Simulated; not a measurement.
The elements of this relaxed trial crystal are hidden behind letters.

```
lattice vectors (Å)
   1.7450    1.0075    7.4428
  -1.7450    1.0075    7.4428
   0.0000   -2.0150    7.4428
fractional positions
X 0.7955 0.7955 0.7955
X 0.2045 0.2045 0.2045
X 0.0000 0.0000 0.0000
Z 0.5989 0.5989 0.5989
Z 0.4011 0.4011 0.4011
```

These are results of an electronic-structure code, DFT PBE, scalar-relativistic, plane waves, PAW, not measurements. Cutoff 420 eV, Γ-centred 12×12×12 mesh (5-atom cell), Gaussian smearing of 0.10 eV, no spin polarisation.

| Item | Value |
| --- | --- |
| Space group | R-3m (No. 166) |
| Conventional cell | a = 3.490 Å, c = 22.328 Å |
| Volume per atom | 15.70 Å³ |
| Density | 3.09 g/cm³ |
| Energy over the elements | +0.12 eV/atom |
| Gap on the 12×12×12 mesh of the 5-atom cell | 0 eV (a metal) |

Energies are uncorrected and count from the elements' standard states at the same level.

Task: X is a p-block element of period 3 and Z is a p-block element of period 3. Which elements are they?

Result: X = Si, Z = P, so the formula is Si3P2, here in the anti-tetradymite type. Density times volume gives a mean mass of 3.09 × 15.70/1.6605 = 29.2 u per atom, and this set has 29.2 u. Among the elements that the hints allow, noble gases aside, only these give it. Si on a site of symmetry 3m has 3 P at 2.43 Å and 3 Si at 2.63 Å; Si on a site of symmetry -3m is surrounded by 6 P at 2.52 Å; P has 6 Si at 2.43–2.52 Å.

A structure relaxed within its symmetry needn't be a true minimum.

Wall time of the runs with 5 atoms in the input, where recorded: PBE single point, 2.1 s; PBE cell relaxation (2 runs), 20 to 64 s each. They ran on one thread of AMD EPYC 7B13 (Zen 3). Launch command: `dft run input.yaml --threads 1 --pin off --max-ram 2560MiB --backend cpu --events-out ev --progress --plain --runs-dir out`. Each time covers all that its run computed. The hosts were shared, so the times are rough. The program was a development build.
